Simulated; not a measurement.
# ZnSnP2: the band gap up the ladder of functionals

One table from this session's results is given with a row withheld; the runs are named, their logs left out.

Program: an electronic-structure code. PAW datasets, plane waves. No spin polarisation. The prototype was imposed, so other structures may be more stable.

**The structure to begin with**

The cell was relaxed beforehand with r2SCAN.

Space group Pmn2_1 (No. 31), orthorhombic; a = 4.022 Å, b = 8.013 Å, c = 5.640 Å in the conventional setting, 22.72 Å³ an atom. Around Zn lie 4 P at 2.35–2.46 Å; around P lie 3 Zn at 2.35–2.38 Å and 1 Sn at 2.46 Å; around Sn lie 4 P at 2.46–2.56 Å; around P lie 1 Zn at 2.46 Å and 3 Sn at 2.55–2.56 Å.

As a file:

```
CELL_PARAMETERS angstrom
4.02192 0.00000 0.00000
0.00000 8.01348 0.00000
0.00000 0.00000 5.63984
ATOMIC_POSITIONS crystal
Zn 0.00000 0.61068 0.98206
P 0.50000 0.60888 0.76512
Zn 0.50000 0.38932 0.48206
P 0.00000 0.39112 0.26512
Sn 0.00000 0.13902 0.01659
P 0.50000 0.13935 0.73622
Sn 0.50000 0.86098 0.51659
P 0.00000 0.86065 0.23622
```

The first run:

input.yaml reads:

```yaml
crystal:
  lattice:
    - [4.0219214773, 0.0, 0.0]
    - [0.0, 8.0134794778, 0.0]
    - [0.0, 0.0, 5.6398441854]
  atoms:
    - { symbol: Zn, position: [0.0, 0.6106756304, -0.0179368318] }
    - { symbol: P, position: [0.5, 0.6088768394, 0.7651215241] }
    - { symbol: Zn, position: [0.5, 0.3893243696, 0.4820631682] }
    - { symbol: P, position: [0.0, 0.3911231606, 0.2651215241] }
    - { symbol: Sn, position: [0.0, 0.1390169754, 0.0165912845] }
    - { symbol: P, position: [0.5, 0.1393540767, 0.7362240231] }
    - { symbol: Sn, position: [0.5, 0.8609830246, 0.5165912845] }
    - { symbol: P, position: [0.0, 0.8606459233, 0.2362240231] }
kpoints:
  mp_grid: { grid: [6, 4, 4] }
  band_path:
    path:
      - [[0.0, 0.0, 0.0], [0.5, 0.0, 0.0], [0.5, 0.5, 0.0], [0.0, 0.5, 0.0], [0.0, 0.0, 0.0], [0.0, 0.0, 0.5], [0.5, 0.0, 0.5], [0.5, 0.5, 0.5], [0.0, 0.5, 0.5], [0.0, 0.0, 0.5]]
      - [[0.5, 0.0, 0.0], [0.5, 0.0, 0.5]]
      - [[0.0, 0.5, 0.0], [0.0, 0.5, 0.5]]
      - [[0.5, 0.5, 0.0], [0.5, 0.5, 0.5]]
    npoints: 10
hamiltonian:
  xc: pbe
scf:
  occupations: { method: fermi_dirac, width: 0.02 }
  n_extra_bands: 6
output:
  forces: true
  stress: true
  eigenvalues: true
  write_density: true
  write_potential: true
  elf: true
  volumetric_format: npy
```

Command:

```
$ dft run input.yaml --threads 2 --pin off --max-ram 20275MiB --backend cpu --events-out ev --progress --plain --runs-dir out
```

Among the steps run: PBE band path; Single point with r2SCAN; HSE06 at the same geometry; PBE+SOC at the same geometry; Single point with PBE0.

One of the session's tables, all rows but one given; the rest of the session is left out.

| level | gap (eV) |
| --- | --- |
| PBE | 0.26 |
| r2SCAN | ? |
| HSE06 | 1.04 |
| PBE+SOC | 0.26 |
| PBE0 | 1.68 |

Estimate the missing values for r2SCAN.

**Answer.** gap (eV): 0.60. In the column «gap (eV)» it lies between PBE+SOC (0.26) and HSE06 (1.04).

Meshes: PBE 6×4×4, r2SCAN 6×4×4, HSE06 4×2×4, PBE+SOC 6×4×4, PBE0 4×2×4

What this shows: PBE gives the least gap, 0.26 eV, and PBE0 the largest, 1.68 eV. Against HSE06, PBE is short by 0.78 eV, at 25 % of it, and r2SCAN 57 %. PBE0 lies 0.64 eV above HSE06, which differs from it by screening the long-range exchange.

Caveats from the session: Warnings in the runs' records: stress scf threshold loose, stress exchange threshold loose.

Timing: 5 timed runs behind this (inputs of 8 atoms) needed 23 s to 2.6 min of wall time each (median 38 s), on 2 threads of AMD EPYC 7R13 (Zen 3), plus one NVIDIA H100 GPU for 3 of the runs. Among them: r2SCAN single point, 23 s on 2 threads; PBE band structure, 31 s on 2 threads; PBE0 single point, 1.8 min on one NVIDIA H100 GPU, with 2 threads; HSE06 single point, 2.6 min on one NVIDIA H100 GPU, with 2 threads. This isn't a like-for-like benchmark. The hosts were shared with other jobs. The program was a development build.
